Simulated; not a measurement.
## BO: from a trial structure to a relaxed crystal

Computed with DFT PBE, scalar-relativistic, plane waves, PAW. Cutoff 420 eV, Γ-centred k mesh, Gaussian smearing, no spin polarisation in the final step.

The start puts BO on the hexagonal BN structure type (P6_3/mmc, No. 194), with O in place of N, at a guessed volume.

```
CELL_PARAMETERS angstrom
2.53419 0.00000 0.00000
-1.26710 2.19468 0.00000
0.00000 0.00000 6.74154
ATOMIC_POSITIONS crystal
B 0.33333 0.66667 0.25000
B 0.66667 0.33333 0.75000
O 0.33333 0.66667 0.75000
O 0.66667 0.33333 0.25000
```

Cell and atoms relax at zero pressure; the relaxation can't lower the symmetry of the start.

Energies over the elements count from the elements' standard structures at the same level (O₂ as a molecule), with no empirical corrections.

Question: Which crystal results?

Answer: It keeps P6_3/mmc (No. 194). The result has the hexagonal BN structure. Conventional cell: a = 2.527 Å, c = 7.290 Å. Around B lie 3 O at 1.46 Å; O has 3 B at 1.46 Å.

```xyz
4
Lattice="2.5273 0.0000 0.0000 -1.2637 2.1887 0.0000 0.0000 0.0000 7.2896" Properties=species:S:1:pos:R:3 pbc="T T T"
B     0.0000    1.4591    1.8224
B     1.2637    0.7296    5.4672
O     0.0000    1.4591    5.4672
O     1.2637    0.7296    1.8224
```

Question: What are its volume, energy, density and gap?

Answer: The volume per atom is 10.1 Å³. The density is 2.2 g/cm³ and the energy over the elements is -0.33 eV/atom. The gap on the 24×24×6 mesh is 0 eV (a metal).

The final run used a 24×24×6 mesh on its 4-atom cell and 0.10 eV smearing. For metals, differences of a few meV/atom aren't resolved. Weakly bound directions are ill-defined at this level, which has no dispersion term. A structure relaxed within its symmetry needn't be a true minimum.

Cost: 3 runs of about 3.5 core-minutes in all, on Intel Xeon Platinum 8259CL (Skylake/Cascade Lake) (shared hosts).